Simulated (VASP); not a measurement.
# W3C4 in VASP: work function with PBE

Aim: the work function of W3C4 with PBE.

Program: VASP 6.6.1. These are calculated values, not measurements. Logs are shortened: lines on timing, memory, paths and dates and some standing lists are left out, and cuts for length are marked.

### Step 1. Starting point

The cell holds a slab with vacuum, 7 atoms: a = 2.923 Å, b = 2.923 Å, c = 29.249 Å, α = 90.00°, β = 90.00°, γ = 120.00°.

The cell was built by a generator and needn't be a form met in nature.

### Step 2. Work function, PBE

Input file INCAR:

```
SYSTEM = W3C4
ALGO     = Fast           ! electronic algorithm
DIPOL    = 0.5 0.5 0.500
EDIFF    = 1E-7           ! SCF threshold, eV
ENCUT    = 520            ! plane-wave cutoff, eV
GGA      = PE             ! functional
IDIPOL   = 3            
ISIF     = 2              ! what is computed and relaxed
ISMEAR   = 1              ! smearing method
KPAR     = 2            
LASPH    = .True.         ! aspherical terms in the spheres
LCHARG   = .True.         ! write CHGCAR
LDIPOL   = .True.       
LREAL    = .False.        ! projectors in reciprocal space
LVACPOTAV= .True.       
LVHAR    = .True.       
LWAVE    = .False.        ! write WAVECAR
NELM     = 80             ! most SCF steps
PREC     = Accurate       ! precision mode
SIGMA    = 0.1            ! smearing width, eV
```

Input file KPOINTS:

```
k-points
0
Gamma
  13 13 1
  0 0 0
```

Input file POSCAR:

```
W3C4                                    
1.0
    1.4613884900      2.5311991400      0.0000000000
   -2.9227769700      0.0000000000      0.0000000000
    0.0000000000      0.0000000000     29.2490871400
  C               W             
     4     3
Selective dynamics
Direct
     0.6666669999999968    0.3333330000000032    0.3537273700000014   F   F   F
     0.6666669999999968    0.3333330000000032    0.4429851641087376   T   T   T
     0.6666669999999968    0.3333330000000032    0.5382406770417574   T   T   T
     0.6666669999999968    0.3333330000000032    0.6275387205415734   T   T   T
     0.0000000000000000    0.0000000000000000    0.3911989682827324   T   T   T
     0.0000000000000000    0.0000000000000000    0.4906421613196333   T   T   T
     0.0000000000000000    0.0000000000000000    0.5900808077506431   T   T   T
```

Potentials or basis: VASP PAW PBE potentials, release 64 (C, W_sv).

Command:

```sh
$ cat potpaw_PBE.64/C/POTCAR potpaw_PBE.64/W_sv/POTCAR > POTCAR
$ mpirun -np 2 vasp_std > vasp.out
```

OUTCAR:

```text
SYSTEM = W3C4
   EDIFF = 1E-7
   ENCUT = 520
   GGA = PE
   ISIF = 2
   ISMEAR = 1
   LASPH = .True.
   LREAL = .False.
   NELM = 80
   PREC = Accurate

 ion  position               nearest neighbor table
   1  0.667  0.333  0.354-   5 2.01   5 2.01   5 2.01
   2  0.667  0.333  0.443-   6 2.19   6 2.19   6 2.19   5 2.27   5 2.27   5 2.27
   3  0.667  0.333  0.538-   6 2.19   6 2.19   6 2.19   7 2.27   7 2.27   7 2.27
   4  0.667  0.333  0.628-   7 2.01   7 2.01   7 2.01
   5  0.000  0.000  0.391-   1 2.01   1 2.01   1 2.01   2 2.27   2 2.27   2 2.27   6 2.91
   6  0.000  0.000  0.491-   3 2.19   3 2.19   3 2.19   2 2.19   2 2.19   2 2.19   7 2.91   5 2.91

   7  0.000  0.000  0.590-   4 2.01   4 2.01   4 2.01   3 2.27   3 2.27   3 2.27   6 2.91

  LATTYP: Found a hexagonal cell.
 ALAT       =     2.9227770023
 C/A-ratio  =    10.0072934463

  Lattice vectors:

 A1 = (   1.4613884900,   2.5311991400,   0.0000000000)
 A2 = (  -2.9227769700,   0.0000000000,   0.0000000000)
 A3 = (   0.0000000000,   0.0000000000,  29.2490871400)

Analysis of symmetry for initial positions (statically):
=====================================================================
 Subroutine PRICEL returns:
 Original cell was already a primitive cell.

 Routine SETGRP: Setting up the symmetry group for a
 hexagonal supercell.

 Subroutine GETGRP returns: Found  6 space group operations
 (whereof  6 operations were pure point group operations)
 out of a pool of 24 trial point group operations.

The static configuration has the point symmetry C_3v.

Analysis of symmetry for dynamics (positions and initial velocities):
=====================================================================
 Subroutine PRICEL returns:
 Original cell was already a primitive cell.

 Routine SETGRP: Setting up the symmetry group for a
 hexagonal supercell.

 Subroutine GETGRP returns: Found  6 space group operations
 (whereof  6 operations were pure point group operations)
 out of a pool of 24 trial point group operations.

The dynamic configuration has the point symmetry C_3v.

Analysis of constrained symmetry for selective dynamics:
=====================================================================
 Subroutine PRICEL returns:
 Original cell was already a primitive cell.

 Routine SETGRP: Setting up the symmetry group for a
 hexagonal supercell.

 Subroutine GETGRP returns: Found  6 space group operations
 (whereof  6 operations were pure point group operations)
[... 118 lines left out ...]
   PSTRESS=    0.0 pullay stress
   NELECT =      58.0000    total number of electrons
   NUPDOWN=      -1.0000    fix difference up-down
   EMIN   =  10.00;   EMAX   =-10.00  energy-range for DOS
   EFERMI =   0.00;   METHOD = LEGACY
   ISMEAR =     1;   SIGMA  =   0.10  broadening in eV -4-tet -1-fermi 0-gaus
   EFERMI_NEDOS =   21; number of points for ismear=-14 and -15
   IALGO  =     68    algorithm
   IMIX   =      4    mixing-type and parameters
     AMIX     =   0.40;   BMIX     =  1.00
     AMIX_MAG =   1.60;   BMIX_MAG =  1.00
  volume/ion in A,a.u.               =      30.91       208.61
  Fermi-wavevector in a.u.,A,eV,Ry     =   1.055535  1.994672 15.158993  1.114155
  Thomas-Fermi vector in A             =   2.190737
   LORBIT       =      0    0 simple, 1 ext, 2 COOP (PROOUT), +10 PAW based schemes
   GGA     = PE    functional components
   LHFCALC =     F    Hartree Fock is set to
   AEXX    =    0.0000 exact exchange contribution
   IVDW    =     0    specifies the selected vdW correction
   LEPSILON=     F    determine dielectric tensor
   LRPA    =     F    only Hartree local field effects (RPA)
 non-spin polarized calculation
 RMM-DIIS sequential band-by-band and
 Methfessel and Paxton  Order N= 1 SIGMA  =   0.10
  energy-cutoff  :      520.00
  volume of cell :      216.39
 maximum number of plane-waves:      5929
 NGX is ok and might be reduce to    24
   NGX = 11   NGY = 11   NGZ =109

 dipolmoment           0.000000      0.000000      0.000146 electrons x Angstroem

 number of electron      58.0000005 magnetization

 dipolmoment           0.000000      0.000000     -0.000063 electrons x Angstroem

 Free energy of the ion-electron system (eV)
  ---------------------------------------------------
  ext. energy  EPLUGINS =         0.00000000
  ---------------------------------------------------
  free energy    TOTEN  =       -71.24667785 eV

  energy without entropy =      -71.24761112  energy(sigma->0) =      -71.24698894

 E-fermi :  -0.9355     XC(G=0):  -4.9545

 val. band max:       -0.9968657694   @ k =   0.4615   0.0769   0.0000
 cond. band min:      -0.9095484358   @ k =   0.0769   0.0000   0.0000
 fundamental gap:      0.0873173336
 Fermi energy:        -0.9355252261

 k-point     1 :       0.0000    0.0000    0.0000
  band No.  band energies     occupation
      1     -74.7561      2.00000
      2     -74.7374      2.00000
      3     -74.7307      2.00000
      4     -39.2777      2.00000
      5     -39.0377      2.00000
      6     -38.8557      2.00000
[... 766 lines left out ...]
     33       1.8607      0.00000
     34       3.0075      0.00000

------------------------ aborting loop because EDIFF is reached ----------------------------------------

  FORCE on cell =-STRESS in cart. coord.  units (eV):
  Direction    XX          YY          ZZ          XY          YZ          ZX
  --------------------------------------------------------------------------------------
  -------------------------------------------------------------------------------------
  Total        7.7960259      7.7960262     -0.2391470      0.0000000      0.0000000      0.0000000
  in kB       57.7230872     57.7230888     -1.7706843      0.0000001      0.0000000      0.0000000
  external PRESSURE =      37.8918306 kB  Pullay stress =       0.0000000 kB

 VOLUME and BASIS-vectors are now :
 -----------------------------------------------------------------------------
  energy-cutoff  :      520.00
  volume of cell :      216.39
      direct lattice vectors                 reciprocal lattice vectors
     1.461388490  2.531199140  0.000000000     0.000000000  0.395069666  0.000000000
    -2.922776970  0.000000000  0.000000000    -0.342140372  0.197534834  0.000000000
     0.000000000  0.000000000 29.249087140     0.000000000  0.000000000  0.034189101

 POSITION                                       TOTAL-FORCE (eV/Angst)
 -----------------------------------------------------------------------------------
      0.00000      1.68747     10.34620         0.000000      0.000000      0.024195
      0.00000      1.68747     12.95691        -0.000000      0.000000      0.018685
      0.00000      1.68747     15.74305        -0.000000      0.000000      0.008803
      0.00000      1.68747     18.35493         0.000000      0.000000     -0.017346
      0.00000      0.00000     11.44221        -0.000000      0.000000     -0.006708
      0.00000      0.00000     14.35084        -0.000000      0.000000     -0.016748
      0.00000      0.00000     17.25932        -0.000000     -0.000000     -0.010882
 -----------------------------------------------------------------------------------
    total drift:                               -0.001384     -0.000800      0.000024

  FREE ENERGIE OF THE ION-ELECTRON SYSTEM (eV)
  ---------------------------------------------------
  free  energy   TOTEN  =       -71.2466778485 eV

  energy  without entropy=      -71.2476111163  energy(sigma->0) =      -71.24698894

 vacuum level on the upper side and lower side of the slab         5.354         5.356
```

OSZICAR:

```text
N       E                     dE             d eps       ncg     rms          rms(c)
DAV:   1     0.596012200884E+03    0.59601E+03   -0.34836E+04  1780   0.156E+03
DAV:   2    -0.420786709126E+02   -0.63809E+03   -0.63133E+03  1718   0.440E+02
DAV:   3    -0.802185891503E+02   -0.38140E+02   -0.37505E+02  1674   0.103E+02
[... 21 lines left out ...]
RMM:  25    -0.712466766870E+02   -0.20167E-05   -0.12702E-07   897   0.101E-03    0.167E-04
RMM:  26    -0.712466773414E+02   -0.65442E-06   -0.44672E-08   691   0.680E-04    0.859E-05
RMM:  27    -0.712466775456E+02   -0.20422E-06   -0.18587E-08   564   0.526E-04    0.508E-05
RMM:  28    -0.712466777950E+02   -0.24935E-06   -0.98283E-09   481   0.455E-04    0.657E-05
RMM:  29    -0.712466778485E+02   -0.53535E-07   -0.26501E-09   367   0.389E-04
   1 F= -.71246678E+02 E0= -.71246989E+02  d E =0.933268E-03
```

It took 3.2 min on 2 MPI ranks of Intel Xeon 6975P-C (Granite Rapids), shared host; peak memory 0.43 GiB.

Results:

* Free energy: -71.2467 eV
* Largest force: 0.024 eV/Å
* Band gap on the k mesh: none (metal or under the smearing width)
* Work function of the upper face: 6.29 eV
* Work function of the lower face: 6.29 eV

Forces on the atoms (eV/Å):
```
C    0.000  0.000  0.024
C    0.000  0.000  0.019
C    0.000  0.000  0.009
C    0.000  0.000 -0.017
W    0.000  0.000 -0.007
W    0.000  0.000 -0.017
W    0.000  0.000 -0.011
```
